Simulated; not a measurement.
# Course of a relaxation: AsF

Recipe of this trial structure of AsF: species swapped into a sheet modelled on a layer of SnO, with As on the O sites and F on the Sn sites. Lengths were set from tabulated atomic sizes, so they are only a guess.

The sheet is periodic along a and b; c holds vacuum.

```
CELL_PARAMETERS angstrom
3.72870 0.00000 0.00000
0.00000 3.72870 0.00000
0.00000 0.00000 19.00000
ATOMIC_POSITIONS crystal
As 0.50000 0.00000 0.60664
As 0.00000 0.50000 0.39336
F 0.50000 0.00000 0.51617
F 0.00000 0.50000 0.48383
```

Theory: DFT PBE, scalar-relativistic, plane waves, PAW. Cutoff 420 eV, Gaussian smearing, Γ-centred meshes. In-plane cell and atoms relax first on a coarse mesh and then on a finer one. In metals the finer mesh still leaves noise of several meV/atom or more. The steps can't lower the symmetry of their start. No spin polarisation.

Steps on the 6×6×1 mesh (4 atoms, 9 steps). The free energy counts from the last step; the plane-wave basis is renewed at times, which shifts energy and pressure.

```
step  ΔF (meV/atom)  largest force component (eV/Å)
   1           38.8                           0.163
   2            5.0                           0.128
   3           -0.3                           0.050
   4           -1.2                           0.016
   5           -1.5                           0.172
   6           -1.9                           0.009
   7            0.1                           0.009
   8           -0.2                           0.007
   9            0.0                           0.007
```

The relaxed structure, after a last relaxation on the converged mesh:

```
CELL_PARAMETERS angstrom
2.87433 0.00000 0.00000
0.00000 2.87433 0.00000
0.00000 0.00000 36.57698
ATOMIC_POSITIONS crystal
As 0.50000 0.00000 0.34748
As 0.00000 0.50000 0.17198
F 0.50000 0.00000 0.29962
F 0.00000 0.50000 0.21983
```

The symmetry stays p4/nmm (No. 64). The area per atom shrinks by 40.6 %, from 3.5 to 2.1 Å². The shortest distance goes from 1.72 Å (As–F) to 1.75 Å (As–F). The energy falls by about 0.47 eV/atom (the start's value is from the coarse mesh). The program sets the height of the box itself, so the height of the cell differs between start and end. As at height 6.42 Å has 1 F at 1.75 Å; F at height 4.67 Å has 1 As at 1.75 Å.

```json
{"Area per atom": "2.07 Å²", "Thickness between the outermost nuclei": "6.42 Å", "Formation energy": "−0.98 eV/atom", "Gap on the 16×16×1 mesh of the 4-atom cell": "0 eV (a metal)"}
```

Formation energies are uncorrected and refer to the elements' standard structures at the same level (F₂ as a molecule).

The last run used Gaussian smearing of 0.10 eV. The reference form of As is held partly by dispersion forces, which this level lacks. A structure relaxed within its symmetry needn't be a true minimum. In all, the 4 runs took 4.5 min on 1 thread of Arm Neoverse V1, with other jobs on the host.
